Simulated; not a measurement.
## SiO2 at a changed volume: Quadrupolar parameters

The cell is a diffraction structure from the COD, relaxed with PBE at fixed cell and then changed (volume scaled by 0.94, ions relaxed).

Space group P3_221 (No. 154); a = 4.8160, c = 5.2980 Å, γ = 120.00°.

```csv
site,Wyckoff,site symmetry,x,y,z
Si,3a,.2.,0.4571,0.0000,0.6667
O,6c,1,0.4048,0.2876,0.7684
```

One atom of each set is listed.

The numbers come from a DFT calculation (PBE, plane waves and PAW, scalar-relativistic, 420 eV cutoff, Γ-centred 7×7×6 k-points, Fermi–Dirac smearing 0.02 eV).

Conventions: |V_zz| ≥ |V_yy| ≥ |V_xx|, η = (V_xx − V_yy)/V_zz, C_Q = eQV_zz/h.

¹⁷O: I = 5/2, Q = -25.58 mb. Quadrupole moments are those of Pyykkö's year-2017 table.

**Question.** What field gradients does the calculation give at each kind of site?

**Answer.** 

| site | atoms | first shell | V_xx, V_yy, V_zz (10²¹ V/m²) | η | C_Q (MHz) |
| --- | --- | --- | --- | --- | --- |
| Si | 3 | 4 O at 1.62–1.63 Å | 0.056, 0.46, -0.52 | 0.79 | – |
| O | 6 | 2 Si at 1.62–1.63 Å, angle 136° | -2.98, -5.87, 8.85 | 0.33 | -5.47 |

At O V_zz runs parallel to the line that joins its two neighbours (within 1°).

Si has no stable isotope with a ground-state quadrupole moment in the table, so no C_Q is given.

At this changed cell the PBE pressure is 6 GPa.

Cost: the run behind this (9 atoms in its input) took 25 s (wall time) on 4 threads of Intel Xeon Platinum 8259CL (Skylake/Cascade Lake), with a peak memory of 0.54 GiB. Launch command: `dft run input.yaml --threads 4 --pin off --max-ram 8192MiB --backend cpu --events-out ev --progress --plain --runs-dir out`. The host was shared with other jobs. The program was a development build.
